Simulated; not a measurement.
# Mo/AlN/W: conductance against the thickness of the layer, part 2 of 6

Wanted: T(E), the conductance and its decay constant for Mo/AlN/W. The lower electrode is Mo bcc(001), the upper one W bcc(001); the barrier is AlN zinc blende(001) (Al and N faces). In the first transport cell, after relaxation, the nearest pair of electrode and barrier is Mo–Al at 2.82 Å, at a slant, at the lower face and W–N at 2.50 Å, at a slant, at the upper one. All share a net of side 3.15 Å, which strains the lower electrode by +0.0 %, the upper one by -0.6 % and the barrier by +1.2 %, against typed lattice constants near PBE's. The first steps treat the bulk electrodes alone.

PBE DFT, plane waves, PAW files (the session's first sound run).

So far: Starting point; Layer spacing of the electrode, electrode Mo bcc(001).

**3. Layer spacing of the electrode, electrode W bcc(001)**

System of this step: W. The structure is tetragonal, space group I4/mmm (No. 139). The conventional cell has a = 3.150 Å, b = 3.150 Å, c = 3.184 Å, α = 90.00°, β = 90.00°, γ = 90.00°. Nearest to W lie 8 W at 2.74 Å.

The electrode is held to the junction's net and relaxed along the normal; its spacing is used for the ideal lead layers.

The input, input.yaml:

```yaml
crystal:
  lattice:
    - [3.15, 0.0, 0.0]
    - [0.0, 3.15, 0.0]
    - [0.0, 0.0, 3.184]
  atoms:
    - { symbol: W, position: [0.0, 0.0, 0.0] }
    - { symbol: W, position: [0.5, 0.5, 0.5] }
kpoints:
  mp_grid: { grid: [10, 10, 10] }
scf:
  occupations: { method: fermi_dirac, width: 0.1 }
  max_iter: 150
hamiltonian:
  xc: pbe
relax:
  f_tol: 0.01
  max_steps: 40
  cell: { fix: [a, b, angles] }
```

Command:

```sh
> dft run input.yaml --threads 4 --pin off --max-ram 12288MiB --backend cpu --events-out ev --progress --plain --runs-dir out
```

Numbers of over 12 decimals in the logs are rounded to 6 here.

What it wrote:

```text
[...]
Crystal: 2 atoms, lattice volume = 31.593 Å³
Basis set: ecut = 420 eV, 619 PW (Γ), exchange–correlation on 48×48×48 points (8 copies of the dense FFT grid, shifted against one another)
Bands: 18, of which v1, the nominal top of the filled ones, is band 14 counted from 1 (13 counted from 0)
Symmetry: 32 space group operations
[...]
k-points: 126 of 1000
[...]
SCF iter   1: F=—  HF=-20769.646736 eV  |F-HF|=—  |Δ(HF+E_count)|=         —  Δρ=1.73e-3  dr2=3.30e-4  ethr=1.77e-3  ⟨swp⟩=5.0  Hψ=9353  notcnv=0
[...]
SCF iter   6: F=-20769.647523 eV  HF=-20769.647523 eV  |F-HF|=9.24e-10  |Δ(HF+E_count)|=   1.35e-9  Δρ=3.02e-6  dr2=1.22e-9  ethr=7.95e-12  ⟨swp⟩=1.4  Hψ=6995  notcnv=0
SCF 1 converged in 6 iterations: F = -20769.647523 eV  dr2 = 1.22e-9
[...]
relax step   1: F+E_penalty+E_count = -20769.64752320 eV  Δ(F+E_penalty+E_count) = +0.000e0 eV  max|allowed force component| = 2.110e-29 eV/Å  Δτ_max = 0.0000 Å  P = +6.807 GPa  Ω = 31.593 Å³  fix = [a, b, alpha, beta, gamma]  reactions: a +8.074, b +8.074 GPa  (6 SCF iters, dr2 threshold 1.00e-7 eV, accepted)
Crystal: 2 atoms, lattice volume = 32.588 Å³
Basis set: ecut = 420 eV, 627 PW (Γ), exchange–correlation on 48×48×48 points (8 copies of the dense FFT grid, shifted against one another)
[...]
SCF iter   6: F=-20769.623779 eV  HF=-20769.623779 eV  |F-HF|=3.64e-12  |Δ(HF+E_count)|=  7.79e-10  Δρ=5.99e-7  dr2=2.92e-11  ethr=4.91e-12  ⟨swp⟩=1.2  Hψ=5215  notcnv=0
SCF 2 converged in 6 iterations: F = -20769.623779 eV  dr2 = 2.92e-11
relax step   2: F+E_penalty+E_count = -20769.62377898 eV  Δ(F+E_penalty+E_count) = +2.374e-2 eV  max|allowed force component| = 1.578e-30 eV/Å  Δτ_max = 0.0000 Å  P = -2.582 GPa  Ω = 32.588 Å³  energy of the carried Pulay correction = -4.745e-4 eV  fix = [a, b, alpha, beta, gamma]  (6 SCF iters, dr2 threshold 2.00e-7 eV, rejected (line search))
Crystal: 2 atoms, lattice volume = 31.870 Å³
[...]
SCF iter   6: F=-20769.650670 eV  HF=-20769.650670 eV  |F-HF|=7.28e-12  |Δ(HF+E_count)|=  4.51e-10  Δρ=3.91e-7  dr2=1.09e-11  ethr=1.00e-12  ⟨swp⟩=5.0  Hψ=11003  notcnv=0
SCF 3 converged in 6 iterations: F = -20769.650670 eV  dr2 = 1.09e-11
relax step   3: F+E_penalty+E_count = -20769.65067017 eV  Δ(F+E_penalty+E_count) = -3.147e-3 eV  max|allowed force component| = 1.726e-30 eV/Å  Δτ_max = 0.0000 Å  P = +4.006 GPa  Ω = 31.870 Å³  energy of the carried Pulay correction = -1.336e-4 eV  fix = [a, b, alpha, beta, gamma]  reactions: a +6.219, b +6.219 GPa  (6 SCF iters, accepted)
[...]
relax step   4: F+E_penalty+E_count = -20769.65071575 eV  Δ(F+E_penalty+E_count) = -4.558e-5 eV  max|allowed force component| = 2.643e-29 eV/Å  Δτ_max = 0.0000 Å  P = +4.251 GPa  Ω = 31.845 Å³  energy of the carried Pulay correction = -1.216e-4 eV  fix = [a, b, alpha, beta, gamma]  reactions: a +6.383, b +6.383 GPa  (6 SCF iters, dr2 threshold 2.00e-7 eV, accepted)
[...]
SCF iter   8: F=-20769.650845 eV  HF=-20769.650845 eV  |F-HF|=0.00e0  |Δ(HF+E_count)|=    0.00e0  Δρ=5.15e-11  dr2=3.84e-19  ethr=1.00e-12  ⟨swp⟩=2.1  Hψ=5627  notcnv=0
SCF 5 converged in 8 iterations: F = -20769.650845 eV  dr2 = 3.84e-19
relax step   5: F+E_penalty+E_count = -20769.65084521 eV  Δ(F+E_penalty+E_count) = -1.295e-4 eV  max|allowed force component| = 1.538e-29 eV/Å  Δτ_max = 0.0000 Å  P = +4.250 GPa  Ω = 31.845 Å³  fix = [a, b, alpha, beta, gamma]  reactions: a +6.382, b +6.382 GPa  stress off target by 1.36e-2 GPa on what of the cell is left free  SCF on the basis re-selected at this cell (its energy is not comparable with the rows above)  (8 SCF iters)
[...]
SCF converged after 8 iterations
Free energy (F): -20769.650845 eV
[...]
Internal energy: -20769.622264 eV  (E = F + TS)
E sigma→0 (E₀):  -20769.636555 eV
Entropy (-TS):   -0.028581 eV (-14.291 meV/atom)
Fermi energy:    22.496154 eV
[...]
--- Stress (GPa, compression-positive) ---
        6.381818       0.000000       0.000000
        0.000000       6.381818       0.000000
        0.000000       0.000000      -0.013621
  P = ⅓ Tr σ = 4.2500 GPa (42.500 kbar)
--- Relaxed structure (4 steps of the walk, 3 accepted, 1 SCFs on fresh bases) ---
[...]
cell:  # Å, volume = 31.8453 Å³
    - [3.15, 0, 0]
    - [0, 3.15, 0]
    - [0, 0, 3.209403]
  atoms:
    - { symbol: W, position: [0.0, 0.0, 0.0] }
    - { symbol: W, position: [0.500000, 0.500000, 0.5] }
```

Run time: 5.7 s. Hardware: 4 threads of Intel Xeon Platinum 8488C (Sapphire Rapids), shared host; peak memory 0.4 GiB; 19 s of CPU time.

The steps of the relaxation:

```csv
step,energy less that of the first step (eV),largest force component (eV/Å),pressure (GPa),volume (Å³)
1,0.0000,0.0000,6.81,31.59
2,0.0237,0.0000,-2.58,32.59
3,-0.0031,0.0000,4.01,31.87
4,-0.0032,0.0000,4.25,31.85
5*,-0.0033,0.0000,4.25,31.85
```

Relaxation steps marked * repeat the geometry before them on a plane-wave basis chosen anew for their cell, so energy and pressure can jump there. Relaxation step 2 was tried and not accepted.

The run keeps the 32 symmetry operations that it works with, so distortions that break them were not tested.

```csv
"conventional cell, symmetrised",before,after,change
a (Å),3.150,3.150,+0.0 %
b (Å),3.150,3.150,+0.0 %
c (Å),3.184,3.209,+0.8 %
volume (Å³/atom),15.80,15.92,+0.8 %
```

Final coordinates:

```
W
1.0
     3.15000    0.00000    0.00000
     0.00000    3.15000    0.00000
     0.00000    0.00000    3.20940
W
2
Direct
  0.00000 0.00000 0.00000
  0.50000 0.50000 0.50000
```

This step gave:

| Property | Result |
| --- | --- |
| free energy | -20769.6508 eV |
| Fermi energy | 22.50 eV |
| pressure | 4.250 GPa |

The cell grew by 0.8 % in volume.

**4. Relaxation**

System of this step: Mo/AlN/W. The cell holds 16 atoms: 4 Mo, 4 Al, 4 N and 4 W. Its edges and angles: a = 3.150 Å, b = 3.150 Å, c = 35.931 Å, α = 90.0°, β = 90.0°, γ = 90.0°. Vacuum lies along c.

The starting distances are typed guesses, too rough for a quantity that is exponential in distance. A short slab in vacuum serves: only the barrier and the layers next to it are taken over, and later cells can add or drop layers in the barrier's middle. The dipole correction removes the field that unlike faces would set up across the vacuum.

The input, input.yaml:

```yaml
crystal:
  lattice:
    - [3.15, 0.0, 0.0]
    - [0.0, 3.15, 0.0]
    - [0.0, 0.0, 35.9305913663]
  atoms:
    - { symbol: Mo, position: [0.5, 0.5, 0.2226514982] }
    - { symbol: Mo, position: [0.0, 0.0, 0.2664860119] }
    - { symbol: Mo, position: [0.5, 0.5, 0.3103205257] }
    - { symbol: Mo, position: [0.0, 0.0, 0.3541550394] }
    - { symbol: Al, position: [0.5, 0.5, 0.4013763036] }
    - { symbol: "N", position: [0.0, 0.5, 0.431724114] }
    - { symbol: Al, position: [0.0, 0.0, 0.4620719244] }
    - { symbol: "N", position: [0.5, 0.0, 0.4924197348] }
    - { symbol: Al, position: [0.5, 0.5, 0.5227675452] }
    - { symbol: "N", position: [0.0, 0.5, 0.5531153556] }
    - { symbol: Al, position: [0.0, 0.0, 0.5834631659] }
    - { symbol: "N", position: [0.5, 0.0, 0.6138109763] }
    - { symbol: W, position: [0.0, 0.5, 0.6444255573] }
    - { symbol: W, position: [0.5, 0.0, 0.6887332055] }
    - { symbol: W, position: [0.0, 0.5, 0.7330408536] }
    - { symbol: W, position: [0.5, 0.0, 0.7773485018] }
kpoints:
  mp_grid: { grid: [8, 8, 1] }
scf:
  occupations: { method: fermi_dirac, width: 0.1 }
  max_iter: 150
hamiltonian:
  xc: pbe
efield:
  axis: 3
  dipole_correction: true
relax:
  f_tol: 0.04
  max_steps: 60
output:
  forces: true
```

What it wrote:

```text
[...]
Crystal: 16 atoms, lattice volume = 356.521 Å³
Basis set: ecut = 420 eV, 7001 PW (Γ), exchange–correlation on 48×48×486 points (8 copies of the dense FFT grid, shifted against one another)
Bands: 88, of which v1, the nominal top of the filled ones, is band 72 counted from 1 (71 counted from 0)
Symmetry: 4 space group operations
[...]
k-points: 25 of 64
[...]
SCF iter   1: F=—  HF=-65050.363931 eV  |F-HF|=—  |Δ(HF+E_count)|=         —  Δρ=1.10e-2  dr2=2.93e1  ethr=1.77e-3  p=-0.022 e·Å  D=-1.10e-2 V/Å  ΔV_dip=0.39 eV  dr2_dipole=3.07e1  V_vac-E_F(+/−)=4.39/3.99 eV  ⟨swp⟩=8.4  Hψ=10536  notcnv=0
efield: sawtooth ramp at fractional position 0.9500 (placed from the atoms, in the widest stretch of the axis that holds none; the zero of the levels goes with the place), width 0.1000; the density the first Hamiltonian is built on has a dipole p = -0.022 e·Å; the dipole correction subtracts the counter field D = -1.10e-2 V/Å, which shifts the + side's vacuum level by +0.39 eV against the − side's; the planar-averaged density in the ramp window peaks in size at 9.9e-5 e/Å³
[...]
SCF iter   2: F=—  HF=-65050.207235 eV  |F-HF|=—  |Δ(HF+E_count)|=   1.57e-1  Δρ=5.27e-3  dr2=1.45e0  ethr=1.77e-3  p=-0.013 e·Å  D=-6.56e-3 V/Å  ΔV_dip=0.24 eV  dr2_dipole=1.49e0  V_vac-E_F(+/−)=4.13/3.89 eV  ⟨swp⟩=2.0  Hψ=2849  notcnv=0
[...]
SCF iter   6: F=-65050.188811 eV  HF=-65050.188816 eV  |F-HF|=5.22e-6  |Δ(HF+E_count)|=   2.04e-5  Δρ=4.10e-5  dr2=1.24e-5  ethr=2.78e-8  p=-0.017 e·Å  D=-8.57e-3 V/Å  ΔV_dip=0.31 eV  dr2_dipole=1.11e-6  V_vac-E_F(+/−)=4.19/3.88 eV  ⟨swp⟩=5.4  Hψ=8173  notcnv=0
WARN: efield: at this solve's end the planar-averaged density reaches 1.07e-5 e/Å³ inside the ramp window [0.9222, 0.0778] (bound 1e-5 e/Å³), and -1.57e-6 e/Å³ on another of its planes; by the running means of the window's planes the mean density over a ramp is at most 1.01e-5 e/Å³, which is held to the bound (the quickstart, § The vacuum guard, A window that rings); the window's nearer edge stands 5.20 Å from this s [...]
SCF 1 converged in 6 iterations: F = -65050.188811 eV  dr2 = 1.24e-5
[...]
relax step   1: F+E_penalty+E_count = -65050.18881062 eV  Δ(F+E_penalty+E_count) = +0.000e0 eV  max|allowed force component| = 1.691e0 eV/Å  Δτ_max = 0.0000 Å  (6 SCF iters, dr2 threshold 4.00e-5 eV, accepted)
[...]
SCF iter   1: F=—  HF=-65050.815993 eV  |F-HF|=—  |Δ(HF+E_count)|=         —  Δρ=1.47e-2  dr2=3.33e0  ethr=2.25e-3  p=-0.017 e·Å  D=-8.57e-3 V/Å  ΔV_dip=0.31 eV  dr2_dipole=2.01e-1  V_vac-E_F(+/−)=4.28/3.97 eV  ⟨swp⟩=1.0  Hψ=8455  notcnv=0
efield: sawtooth ramp at fractional position 0.9500 (handed on by an earlier solve), width 0.1000; the density the first Hamiltonian is built on has a dipole p = -0.017 e·Å; the dipole correction subtracts the counter field D = -8.57e-3 V/Å, which shifts the + side's vacuum level by +0.31 eV against the − side's; the planar-averaged density in the ramp window peaks in size at 1.1e-5 e/Å³
[...]
SCF iter   2: F=—  HF=-65050.729297 eV  |F-HF|=—  |Δ(HF+E_count)|=   8.67e-2  Δρ=6.92e-3  dr2=7.52e-1  ethr=2.25e-3  p=-0.011 e·Å  D=-5.49e-3 V/Å  ΔV_dip=0.20 eV  dr2_dipole=1.20e-1  V_vac-E_F(+/−)=3.95/3.75 eV  ⟨swp⟩=3.0  Hψ=3985  notcnv=0
[...]
SCF iter   6: F=-65050.665000 eV  HF=-65050.665004 eV  |F-HF|=4.55e-6  |Δ(HF+E_count)|=   6.31e-5  Δρ=6.77e-5  dr2=3.13e-5  ethr=6.94e-8  p=-0.014 e·Å  D=-7.15e-3 V/Å  ΔV_dip=0.26 eV  dr2_dipole=3.05e-6  V_vac-E_F(+/−)=4.09/3.83 eV  ⟨swp⟩=3.4  Hψ=9132  notcnv=0
SCF 2 converged in 6 iterations: F = -65050.665000 eV  dr2 = 3.13e-5
relax step   2: F+E_penalty+E_count = -65050.66499985 eV  Δ(F+E_penalty+E_count) = -4.762e-1 eV  max|allowed force component| = 1.476e0 eV/Å  Δτ_max = 0.1948 Å  (6 SCF iters, dr2 threshold 1.00e-4 eV, accepted)
[...]
SCF iter   5: F=-65050.791527 eV  HF=-65050.791533 eV  |F-HF|=6.15e-6  |Δ(HF+E_count)|=   1.33e-5  Δρ=5.85e-5  dr2=2.44e-5  ethr=6.94e-8  p=-0.016 e·Å  D=-8.25e-3 V/Å  ΔV_dip=0.30 eV  dr2_dipole=2.13e-6  V_vac-E_F(+/−)=4.10/3.80 eV  ⟨swp⟩=3.7  Hψ=9584  notcnv=0
SCF 3 converged in 5 iterations: F = -65050.791527 eV  dr2 = 2.44e-5
relax step   3: F+E_penalty+E_count = -65050.79152664 eV  Δ(F+E_penalty+E_count) = -1.265e-1 eV  max|allowed force component| = 3.682e-1 eV/Å  Δτ_max = 0.1039 Å  (5 SCF iters, dr2 threshold 1.00e-4 eV, accepted)
[...]
relax step   4: F+E_penalty+E_count = -65050.79397242 eV  Δ(F+E_penalty+E_count) = -2.446e-3 eV  max|allowed force component| = 4.215e-1 eV/Å  Δτ_max = 0.0637 Å  (7 SCF iters, dr2 threshold 8.47e-6 eV, accepted)
[...]
relax step   5: F+E_penalty+E_count = -65050.81066065 eV  Δ(F+E_penalty+E_count) = -1.669e-2 eV  max|allowed force component| = 9.365e-2 eV/Å  Δτ_max = 0.0300 Å  (6 SCF iters, dr2 threshold 1.11e-5 eV, accepted)
[...]
relax step   6: F+E_penalty+E_count = -65050.81154445 eV  Δ(F+E_penalty+E_count) = -8.838e-4 eV  max|allowed force component| = 7.595e-2 eV/Å  Δτ_max = 0.0097 Å  (7 SCF iters, accepted)
SCF iter   1: F=—  HF=-65050.811443 eV  |F-HF|=—  |Δ(HF+E_count)|=         —  Δρ=4.46e-4  dr2=6.71e-3  ethr=2.62e-5  p=-0.016 e·Å  D=-7.88e-3 V/Å  ΔV_dip=0.28 eV  dr2_dipole=2.71e-4  V_vac-E_F(+/−)=4.09/3.81 eV  ⟨swp⟩=2.0  Hψ=2998  notcnv=0
[...]
SCF iter   6: F=-65050.811815 eV  HF=-65050.811815 eV  |F-HF|=2.11e-8  |Δ(HF+E_count)|=   6.48e-8  Δρ=2.29e-6  dr2=4.12e-8  ethr=6.94e-11  p=-0.016 e·Å  D=-7.89e-3 V/Å  ΔV_dip=0.28 eV  dr2_dipole=1.11e-8  V_vac-E_F(+/−)=4.09/3.81 eV  ⟨swp⟩=5.0  Hψ=7886  notcnv=0
SCF 7 converged in 6 iterations: F = -65050.811815 eV  dr2 = 4.12e-8
relax step   7: F+E_penalty+E_count = -65050.81181526 eV  Δ(F+E_penalty+E_count) = -2.708e-4 eV  max|allowed force component| = 5.796e-3 eV/Å  Δτ_max = 0.0035 Å  (6 SCF iters, accepted)
SCF converged after 6 iterations
Free energy (F): -65050.811815 eV
[...]
Internal energy: -65050.522240 eV  (E = F + TS)
E sigma→0 (E₀):  -65050.667028 eV
Entropy (-TS):   -0.289575 eV (-18.098 meV/atom)
Fermi energy:    8.358993 eV
Dipole field:    D = -0.007782 V/Å  (p = -0.015333 e·Å, saw-weighted, corrected)
Work function:   Φ+ = 4.0894 eV   Φ− = 3.8098 eV
Levels:          The Fermi level and band energies are counted from a zero that moves with the ramp; work functions are not
[...]
--- Forces (eV/Å), atoms counted from 1 ---
  atom   1  Mo     0.00000000     0.00000000     0.00081577
  atom   2  Mo    -0.00000000     0.00000000    -0.00140063
  atom   3  Mo     0.00000000     0.00000000     0.00195255
  atom   4  Mo    -0.00000000     0.00000000    -0.00178593
  atom   5  Al    -0.00000000     0.00000000    -0.00459352
  atom   6  N      0.00000000     0.00000000     0.00425232
  atom   7  Al    -0.00000000     0.00000000    -0.00230894
  atom   8  N      0.00000000     0.00000000     0.00240610
  atom   9  Al     0.00000000     0.00000000     0.00161200
  atom  10  N     -0.00000000     0.00000000    -0.00532947
  atom  11  Al     0.00000000     0.00000000     0.00579746
  atom  12  N     -0.00000000     0.00000000    -0.00087294
  atom  13  W      0.00000000     0.00000000     0.00024020
  atom  14  W     -0.00000000     0.00000000    -0.00131071
  atom  15  W     -0.00000000     0.00000000    -0.00088396
  atom  16  W      0.00000000     0.00000000     0.00143671
  max |Σ_I F_I| component: 2.70e-5 eV/Å
--- Relaxed structure (7 steps of the walk, 7 accepted, 0 SCFs on fresh bases) ---
  F+E_penalty+E_count = -65050.81181526 eV   max|allowed force component| = 5.796e-3 eV/Å
  atoms:
    - { symbol: Mo, position: [0.500000, 0.500000, 0.226414] }
    - { symbol: Mo, position: [-4.1516852207480314e-18, 0.0, 0.264300] }
    - { symbol: Mo, position: [0.500000, 0.500000, 0.311132] }
    - { symbol: Mo, position: [-6.635580193513101e-18, 0.0, 0.350662] }
    - { symbol: Al, position: [0.500000, 0.500000, 0.398822] }
    - { symbol: N, position: [-1.0262318209761857e-19, 0.500000, 0.431670] }
    - { symbol: Al, position: [-1.8150257336614597e-18, 0.0, 0.461116] }
    - { symbol: N, position: [0.500000, 0.0, 0.491931] }
    - { symbol: Al, position: [0.500000, 0.500000, 0.521464] }
    - { symbol: N, position: [-1.4233445610273597e-18, 0.500000, 0.552366] }
    - { symbol: Al, position: [-1.920996381356139e-18, 0.0, 0.582452] }
    - { symbol: N, position: [0.500000, 0.0, 0.616354] }
    - { symbol: W, position: [6.5210619345774825e-18, 0.500000, 0.647858] }
    - { symbol: W, position: [0.500000, 0.0, 0.690514] }
    - { symbol: W, position: [5.365832402777241e-18, 0.500000, 0.735866] }
    - { symbol: W, position: [0.500000, 0.0, 0.774988] }
```

Run time: 1.9 min. Hardware: 4 threads; peak memory 1.4 GiB; 7 min of CPU time.

Relaxation path:

```csv
step,energy less that of the first step (eV),largest force component (eV/Å)
1,0.0000,1.6911
2,-0.4762,1.4762
3,-0.6027,0.3682
4,-0.6052,0.4215
5,-0.6219,0.0937
6,-0.6227,0.0760
7,-0.6230,0.0058
```

Forces are held to the 4 operations that the run works with; a distortion that breaks them can't arise in this run.

The atoms that moved most (Å):

```csv
atom,dx,dy,dz,length
Mo1,0.000,0.000,0.135,0.135
Mo4,0.000,0.000,-0.126,0.126
W13,0.000,0.000,0.123,0.123
W15,0.000,0.000,0.101,0.101
Al5,0.000,0.000,-0.092,0.092
N12,0.000,0.000,0.091,0.091
W16,0.000,0.000,-0.085,0.085
Mo2,0.000,0.000,-0.079,0.079
```

Final coordinates:

```cif
data_structure
_symmetry_space_group_name_H-M 'P 1'
_symmetry_Int_Tables_number 1
_cell_length_a 3.1500
_cell_length_b 3.1500
_cell_length_c 35.9306
_cell_angle_alpha 90.000
_cell_angle_beta 90.000
_cell_angle_gamma 90.000
_cell_volume 356.52
loop_
_atom_site_label
_atom_site_type_symbol
_atom_site_fract_x
_atom_site_fract_y
_atom_site_fract_z
_atom_site_occupancy
Mo1 Mo 0.50000 0.50000 0.22641 1
Mo2 Mo 0.00000 0.00000 0.26430 1
Mo3 Mo 0.50000 0.50000 0.31113 1
Mo4 Mo 0.00000 0.00000 0.35066 1
Al5 Al 0.50000 0.50000 0.39882 1
N6 N 0.00000 0.50000 0.43167 1
Al7 Al 0.00000 0.00000 0.46112 1
N8 N 0.50000 0.00000 0.49193 1
Al9 Al 0.50000 0.50000 0.52146 1
N10 N 0.00000 0.50000 0.55237 1
Al11 Al 0.00000 0.00000 0.58245 1
N12 N 0.50000 0.00000 0.61635 1
W13 W 0.00000 0.50000 0.64786 1
W14 W 0.50000 0.00000 0.69051 1
W15 W 0.00000 0.50000 0.73587 1
W16 W 0.50000 0.00000 0.77499 1
```

This step gave:

| Property | Result |
| --- | --- |
| free energy | -65050.8118 eV |
| Fermi energy | 8.359 eV |

The largest force component on a free atom ends at 0.0058 eV/Å. At one or more of this run's solves the program warned of density in the dipole ramp over its bound, where dipole, forces and levels can be off.

[end of part 2 of 6]

[Logs are printed without paths, hosts, clocks, repeated set-up lines and the standing remarks that a program may print on its own settings, such as how far it seeks lower states.]

[Hosts, paths, dates, database ids (printed as entryN), source tags and the programs' standing remarks are cut or masked in the printed files.]
